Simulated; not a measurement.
The elements of this relaxed trial crystal are hidden behind letters.

```
lattice vectors (Å)
   3.2912    0.0000    0.0000
  -1.6456    2.8503    0.0000
   0.0000    0.0000   15.7094
fractional positions
X 0.3333 0.6667 0.9982
X 0.6667 0.3333 0.4982
Z 0.3333 0.6667 0.6665
Z 0.6667 0.3333 0.8342
Z 0.6667 0.3333 0.1665
Z 0.3333 0.6667 0.3342
Q 0.3333 0.6667 0.1258
Q 0.3333 0.6667 0.7945
Q 0.6667 0.3333 0.9618
Q 0.6667 0.3333 0.6258
Q 0.6667 0.3333 0.2945
Q 0.3333 0.6667 0.4618
```

These are results of DFT PBE, scalar-relativistic, plane waves, PAW, not measurements. Cutoff 420 eV, Γ-centred 12×12×2 mesh (12-atom cell), Gaussian smearing of 0.02 eV, no spin polarisation.

```
Space group                                 : P6_3mc (No. 186)
Conventional cell                           : a = 3.291 Å, c = 15.709 Å
Volume per atom                             : 12.28 Å³
Density                                     : 4.58 g/cm³
Formation energy                            : −1.825 eV/atom
Gap on the 12×12×2 mesh of the 12-atom cell : 1.35 eV
```

Energies are uncorrected and count from the elements' standard states at the same level.

Task: X is an s-block element of period 3, Z is a d-block element of period 4 and Q is a p-block element of period 2. Which elements are they?

Result: X = Mg, Z = Zn, Q = O, so the formula is MgZn2O3. Density times volume gives a mean mass of 4.58 × 12.28/1.6605 = 33.9 u per atom, and this set has 33.8 u. Among the elements that the hints allow, noble gases aside, only these give it. Around Mg lie 4 O at 1.98–2.00 Å; around Zn on its first site lie 4 O at 2.00–2.01 Å; O on its first site has 1 Mg at 2.00 Å and 3 Zn at 2.00 Å; 3 more sites not described.

Kohn–Sham gaps at this level usually fall short of measured ones. A later test with randomly moved atoms came back to the same energy, though modes that don't fit the test's cell weren't probed.

Of two of the runs behind this (PBE cell relaxation; inputs of 12 atoms), the shorter took 19 s of wall time and the longer 3.7 min, on one thread of Intel Xeon Platinum 8259CL (Skylake/Cascade Lake). Launch command: `dft run input.yaml --threads 1 --pin off --max-ram 2560MiB --backend cpu --events-out ev --progress --plain --runs-dir out`. The hosts were shared with other jobs. The program was a development build.
